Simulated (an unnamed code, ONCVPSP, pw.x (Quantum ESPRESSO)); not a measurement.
## Ti (Z = 22): does the ONCV potential hold in the solid?

ONCVPSP 4.0.1.1 (patched build) input, shortened (lines: element, Z, core and valence counts, functional; n l f; lmax; l rc ep ncon nbas qcut; lloc lpopt rc5 dvloc0; l nproj debl; icmod fcfact rcfact), PBE, scalar-relativistic:

```
  Ti 22.00    3    5        4      upf
    1    0    2.00
    2    0    2.00
    2    1    6.00
    3    0    2.00
    3    1    6.00
    3    2    2.00
    4    0    1.50
    4    1    0.50
    2
    0    2.00    0.00    3    7    5.60
    1    2.15    0.00    4    9    6.70
    2    2.55    0.00    4    8    6.80
    4    5    1.60    3.00
    0    2    3.00
    1    2    3.80
    2    2    0.60
    3    4.00    1.50
```

Crystal test: fcc Ti in pw.x 7.5, no spin, 14³ k-points, Fermi–Dirac smearing 0.01 Ry, cutoffs 50/200 Ry. The reference is all-electron LAPW (unnamed code) with the same functional, mesh and smearing; V0 and B0 come from Birch–Murnaghan fits to the pressures at five volumes. Errors are pseudo minus all-electron; Δ is the rms difference of the E(V) curves that follow from these fits, minima aligned, over ±6 % about the mean V0. Mesh and smearing are coarse, so the numbers serve the comparison and aren't converged zero-temperature values; the lattice is a test structure that the element need not adopt.

All-electron: a0 = 4.119 Å (V0 = 17.47 Å³/atom), B0 = 106.1 GPa.

Task: How far does the potential miss the all-electron equation of state?

Result: mean pressure error (GPa): +0.36; a0 (Å): 4.123; a0 error (%): +0.12; B0 error (%): -1.7; Δ (meV/atom): 1.4.

| V (Å³/atom) | P all-electron (GPa) | P pseudo (GPa) |
| --- | --- | --- |
| 16.608 | 5.83 | 6.15 |
| 17.045 | 2.70 | 3.05 |
| 17.482 | -0.10 | 0.28 |
| 17.919 | -2.60 | -2.22 |
| 18.356 | -4.83 | -4.46 |

Task: At the middle volume, how do free energy and pressure move when the wave cutoff is lowered (ecutrho kept at four times it)?

Result:

```
cutoff (Ry)  shift of F (meV/atom)  shift of P (GPa)
         22                +5035.9           -195.60
         30                 +341.3            -24.72
         40                   +2.8             -0.42
```

The run at the middle volume (104 k-points, 8 iterations) took about 18 s on one core of a shared host (Neoverse-N1, 64 threads, 124 GiB, load 54).
